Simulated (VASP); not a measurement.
Write the native input for VASP 6.6.1 that does the following.

* Task: relaxation of the atoms
* Functional: PBE
* Dispersion: D3(BJ)
* Potentials or basis: VASP PAW PBE potentials, release 64 (Se, H)
* Cutoff: 400 eV
* k mesh: 1 × 1 × 1
* Occupations: gaussian, width 0.01 eV
* Spin: no spin polarisation
* Atoms held fixed (from 0): [0]
* Further INCAR settings: ALGO = Fast; EDIFF = 1e-06; ISYM = 0; IBRION = 2; EDIFFG = -0.03; NSW = 120

The structure of SeH2 lies in POSCAR:

```
H2Se
1.0
   12.4610690859      0.0000000000      0.0000000000
    0.0000000000     12.9610690859      0.0000000000
    0.0000000000      0.0000000000     13.4610690859
Se H
1 2
Selective dynamics
Direct
    0.5259833378      0.5086471597      0.4566967938  F F F
    0.5113385784      0.4258106909      0.5264047515  T T T
    0.4626780838      0.5771152687      0.5168984547  T T T
```

These files were run (other wordings do the same):

INCAR

```
ALGO = Fast
EDIFF = 1E-6
EDIFFG = -0.03
ENCUT = 400
GGA = PE
IBRION = 2
ISIF = 2
ISMEAR = 0
ISYM = 0
IVDW = 12
LASPH = True
LCHARG = False
LREAL = False
LWAVE = False
NELM = 60
NSW = 120
PREC = Accurate
SIGMA = 0.01
```

KPOINTS

```
k-points
0
Gamma
  1 1 1
```

Potentials or basis: VASP PAW PBE potentials, release 64 (Se, H).

Launch:

```sh
$ cat potpaw_PBE.64/Se/POTCAR potpaw_PBE.64/H/POTCAR > POTCAR
$ mpirun -np 1 vasp_gam > vasp.out
```

Results of the run:

- Energy gained by relaxing: 13.8 meV/atom
- Ionic steps: 5
- Gap between the frontier levels: 4.79 eV
- Dispersion energy per atom: -0.008 eV

It took 4.8 min on 1 thread of Intel(R) Xeon(R) Platinum 8488C (Sapphire Rapids) (shared host), peak memory 1.3 GiB.
